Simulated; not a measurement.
Energy ranking of CuW₄ structures

Computed with DFT PBE, scalar-relativistic, plane waves, PAW. All cells share a 420 eV cutoff and Γ-centred k meshes spaced at most about 0.3 Å⁻¹ (about 0.25 or finer for metals, 2π included). No spin polarisation.

The zero of energy is the elements' standard structures at the same level; no fitted shifts are applied.

These are static total energies at zero pressure. Only the structures computed here compete, so a lower one can exist. Spin–orbit coupling, which can matter for W, is left out.

Invented guesses were relaxed alike, and ends that match in structure were merged. ΔE counts from the first row. Coordination counts all near atoms (those within 1.25 times the shortest distance at each site; a plus sign parts nearer from farther groups; a slash parts the counts of unlike sites). The ends were matched against large subsets of the Crystallography Open Database and the Materials Project, so a missing match doesn't prove that a structure is unreported.

| # | reached from | type and space group | atoms | Å³/atom | coordination | ΔE (meV/atom) | gap on mesh (eV) | in databases |
| --- | --- | --- | --- | --- | --- | --- | --- | --- |
| 1 | a cell proposed by chemical analogy | Cmme (No. 67) | 10 | 15.5 | Cu 12, W 8+6 | 0 | 0.00 | no match |
| 2 | a cell proposed by chemical analogy | Fmmm (No. 69) | 5 | 15.4 | Cu 8+6, W 8+6 | 70 | 0.00 | no match |
| 3 | a cell proposed by chemical analogy | I4/mmm (No. 139) | 5 | 15.4 | Cu 10+4, W 14/9+5 | 160 | 0.00 | no match |

The lowest: Space group Cmme (No. 67), orthorhombic, a = 3.195 Å, b = 4.428 Å, c = 21.847 Å. Cu is surrounded by 2 Cu at 2.48 Å, 2 W at 2.62 Å, 4 Cu at 2.73 Å, 2 Cu at 2.92 Å, 2 W at 3.03 Å and 2 Cu at 3.19 Å; around W on its first site lie 8 W at 2.73–2.78 Å and 6 W at 3.16–3.19 Å; W on its second site has 8 W at 2.73–2.77 Å and 6 W at 3.16–3.19 Å; around W on its third site lie 8 W at 2.73–2.77 Å and 6 W at 3.15–3.19 Å; W on its fourth site is surrounded by 2 Cu at 2.62 Å, 6 W at 2.73–2.75 Å, 2 Cu at 3.03 Å and 4 W at 3.15–3.19 Å. Its energy over the elements is +0.10 eV/atom. It can't be a ground state, since the elements alone are lower. An observed structure of this formula, if there is one, may be missing.

```xyz
10
Lattice="1.5975 -2.2141 0.0000 1.5975 2.2141 0.0000 0.0000 0.0000 21.8467" Properties=species:S:1:pos:R:3 pbc="T T T"
Cu    1.5975    1.1070    0.9486
Cu    1.5975   -1.1070   20.8981
W     1.5975    1.1070    9.7873
W     1.5975   -1.1070   12.0594
W     1.5975    1.1070   14.3211
W     1.5975   -1.1070   16.5868
W     1.5975   -1.1070    7.5256
W     1.5975   -1.1070    3.0214
W     1.5975    1.1070    5.2598
W     1.5975    1.1070   18.8253
```

The second: Space group Fmmm (No. 69), orthorhombic, a = 3.200 Å, b = 4.397 Å, c = 21.956 Å. Around Cu lie 4 W at 2.65 Å, 4 Cu at 2.72 Å, 4 W at 3.05 Å and 2 Cu at 3.20 Å; W on its first site has 2 Cu at 2.65 Å, 6 W at 2.72–2.75 Å, 2 Cu at 3.05 Å and 4 W at 3.14–3.20 Å; W on its second site has 8 W at 2.72–2.78 Å and 6 W at 3.14–3.20 Å. Counting all near atoms, the first has Cu 12, W 8+6 and the second has Cu 8+6, W 8+6. Cells relaxed within their symmetry can be saddle points. Some structure types and database cells were kept out of the candidates from the start, so a known form may be missing.
